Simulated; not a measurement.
The cell below belongs to a search over invented structures; it isn't taken from experiment.

Input and command of a plane-wave DFT calculation:

```yaml
crystal:
  lattice:
    - [1.59, -5.115, 0.0]
    - [1.59, 5.115, 0.0]
    - [0.0, 0.0, 7.98]
  atoms:
    - { symbol: Hf, position: [0.574, 0.426, 0.75] }
    - { symbol: Hf, position: [0.865, 0.135, 0.938] }
    - { symbol: Hf, position: [0.865, 0.135, 0.562] }
    - { symbol: Hf, position: [0.426, 0.574, 0.25] }
    - { symbol: Hf, position: [0.135, 0.865, 0.438] }
    - { symbol: Hf, position: [0.135, 0.865, 0.062] }
    - { symbol: O, position: [0.256, 0.744, 0.75] }
    - { symbol: O, position: [0.744, 0.256, 0.25] }
basis:
  ecutwfc: 420
kpoints:
  mp_grid: { grid: [5, 5, 2] }
hamiltonian:
  xc: pbe
scf:
  occupations: { method: gaussian, width: 0.2 }
  lower_state_search: "off"
output:
  forces: true
  stress: true
  eigenvalues: true
relax:
  adjacent_minimum: "off"
  f_tol: 0.08
  max_steps: 16
  cell: { stress_tol: 0.8 }
```

```bash
dft run input.yaml --threads 1 --pin off --max-ram 2560MiB --backend cpu --events-out ev --progress --plain --runs-dir out
```

Processor: Arm Neoverse V2, 1 thread, on a host shared with other jobs.

Q: Estimate time, memory and problem size.

A: About 2.6 min, peak memory 0.54 GiB. It solves 101 bands at 18 k points (after reduction by symmetry) with about 2725 plane waves (on the last cell), in 72 SCF iterations over 8 ionic steps.
